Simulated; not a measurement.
This Be5ZnTe6 structure is the end of a relaxation. The cell was found from a structure generator's guess, not taken from experiment.

Theory: DFT PBE, scalar-relativistic, plane waves, PAW. Cutoff 420 eV, Γ-centred mesh, Gaussian smearing, no spin polarisation.

```
CELL_PARAMETERS angstrom
3.84941 0.00000 0.00000
0.00000 3.84941 0.00000
0.00000 0.00000 16.33300
ATOMIC_POSITIONS crystal
Be 0.50000 0.50000 0.82921
Be 0.00000 0.00000 0.66329
Be 0.50000 0.50000 0.50000
Be 0.00000 0.00000 0.33671
Be 0.50000 0.50000 0.17079
Zn 0.00000 0.00000 0.00000
Te 0.00000 0.00000 0.81956
Te 0.50000 0.50000 0.66033
Te 0.00000 0.00000 0.50000
Te 0.50000 0.50000 0.33967
Te 0.00000 0.00000 0.18044
Te 0.50000 0.50000 0.00000
```

Energies over the elements count from the elements' standard structures at the same level, with no fitted energy shifts.

(1) What space group does it have?

(2) What is its formation energy per atom?

(3) Is it a metal?

Results:

(1) P4/mmm (No. 123), with Be and Zn ordered on rock salt sites. Conventional cell: a = 3.849 Å, c = 16.333 Å. Be on a site of symmetry 4mm is surrounded by 6 Te at 2.73–2.79 Å; Be on a second site of symmetry 4mm is surrounded by 6 Te at 2.55–2.72 Å; Zn is surrounded by 4 Te at 2.72 Å and 2 Te at 2.95 Å; Te on a site of symmetry 4mm has 1 Be at 2.55 Å, 4 Be at 2.73 Å and 1 Zn at 2.95 Å; 4 more sites not described.

(2) +0.11 eV/atom. It can't be a ground state, since the elements alone are lower.

(3) Yes, bands cross the Fermi level on the 10×10×4 mesh.

The last run used a 10×10×4 mesh (in the run's order of axes) for its 12-atom cell and Gaussian smearing of 0.10 eV. These runs have no spin–orbit coupling, which can matter for Te. The reference form of Te is held partly by dispersion forces, which this level lacks. Symmetry constrained the relaxation, so the result can be a saddle point. Another cell of Be5ZnTe6 relaxed alike, in P-4m2, lies 0.48 eV/atom lower, so this cell isn't the stable form at this level.

Wall-clock times with 12 atoms in the input, where recorded: PBE single point, 13 s; PBE cell relaxation (3 runs), 71 s to 9.7 min each. They ran on one thread of Intel Xeon at 2.5 GHz (Skylake/Cascade Lake). Launch command: `dft run input.yaml --threads 1 --pin off --max-ram 2560MiB --backend cpu --events-out ev --progress --plain --runs-dir out`. The times give a sense of scale, and aren't a controlled comparison. The hosts were shared with other jobs. The program was a development build.
